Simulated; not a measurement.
# Structures of KRu₃: which is lowest?

Plane-wave DFT with scalar-relativistic PAW potentials, cutoff 420 eV, Γ-centred meshes chosen by cell and gap, Gaussian smearing with energies taken to zero width. Every cell was relaxed (cell and atoms) in a run of its own, within the symmetry of its start. Functional: PBE.

Relaxed structures (starts from databases or built by putting these elements on another compound's sites):
A. Pm-3n, 8 atoms in the computed cell, a = 5.130 Å; sites (symmetry × multiplicity) K m-3. × 2, Ru -4m.2 × 6; start: built
B. Fm-3m, 4 atoms in the computed cell, a = 6.374 Å; sites (symmetry × multiplicity) K m-3m × 4, Ru -43m × 8 + m-3m × 4; start: built
C. Pm-3m, 4 atoms in the computed cell, a = 4.070 Å; sites (symmetry × multiplicity) K m-3m × 1, Ru 4/mm.m × 3; start: built

Question: Rank them by energy. Could pressure change the order?

Answer:
| structure | group | E − E(lowest) (meV/atom) | V (Å³/atom) | gap on mesh (eV) |
| --- | --- | --- | --- | --- |
| B | Fm-3m | 0.0 | 16.18 | 0.00 |
| A | Pm-3n | 258 | 16.88 | 0.00 |
| C | Pm-3m | 288 | 16.85 | 0.00 |

B is lowest, 258 meV/atom under A. The lowest is also the densest of these, so pressure wouldn't bring one of the others in at first order. Other structures may lie lower than all of these, and vibrations aren't counted.

Run times: 3 timed runs behind this (PBE cell relaxation; inputs of 4 to 8 atoms) took 8.5 to 40 s of wall time each, on one thread of Intel Xeon 6975P-C (Granite Rapids). Launch command: `dft run input.yaml --threads 1 --pin off --max-ram 2560MiB --backend cpu --events-out ev --progress --plain --runs-dir out`. The hosts were shared, so the times are rough. The program was a development build.
